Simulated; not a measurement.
**Ti3C2 (R-3m)**

Method: DFT PBE, scalar-relativistic, plane waves, PAW.

Cutoff 420 eV; k points 12×12×12 on the computed 5-atom cell (Γ-centred); Gaussian smearing, width 0.10 eV; no spin polarisation.

The structure is relaxed at this level of theory with its symmetry kept, and needn't be the ground state of this composition.

```cif
data_structure
_symmetry_space_group_name_H-M 'R-3m:H'
_symmetry_Int_Tables_number 166
_cell_length_a 3.0728
_cell_length_b 3.0728
_cell_length_c 22.7895
_cell_angle_alpha 90.000
_cell_angle_beta 90.000
_cell_angle_gamma 120.000
_cell_volume 186.35
loop_
_atom_site_label
_atom_site_type_symbol
_atom_site_symmetry_multiplicity
_atom_site_Wyckoff_symbol
_atom_site_fract_x
_atom_site_fract_y
_atom_site_fract_z
_atom_site_occupancy
Ti1 Ti 6 c 0.66667 0.33333 0.77004 1
Ti2 Ti 3 a 0.00000 0.00000 0.00000 1
C1 C 6 c 0.00000 0.00000 0.72364 1
```

Question: Formation energy from the elements' standard states (uncorrected)?

Answer: -0.703 eV/atom.

Question: Kohn–Sham band gap?

Answer: none (metal).

Question: Density of states at the Fermi level?

Answer: 1.3 states/eV per cell.

Question: Orbital (Löwdin) character within 0.5 eV of the Fermi level?

Answer: Ti 3d 90 %.

Question: Bader charge by site (e)?

Answer: Ti (2 in the cell) 1.09, Ti (1 in the cell) 1.64, C (2 in the cell) -1.91.

The cell was found from a structure generator's guess, not taken from experiment. Löwdin shares on free-atom orbitals overweight diffuse shells.

Wall-clock times with 5 atoms in the input, where recorded: PBE cell relaxation, 39 s; PBE single point, 1.7 min. They ran on one thread of Arm Neoverse V1. Launch command: `dft run input.yaml --threads 1 --pin off --max-ram 3072MiB --backend cpu --events-out ev --progress --plain --runs-dir out`. This isn't a like-for-like benchmark. The hosts were shared with other jobs. The program was a development build.
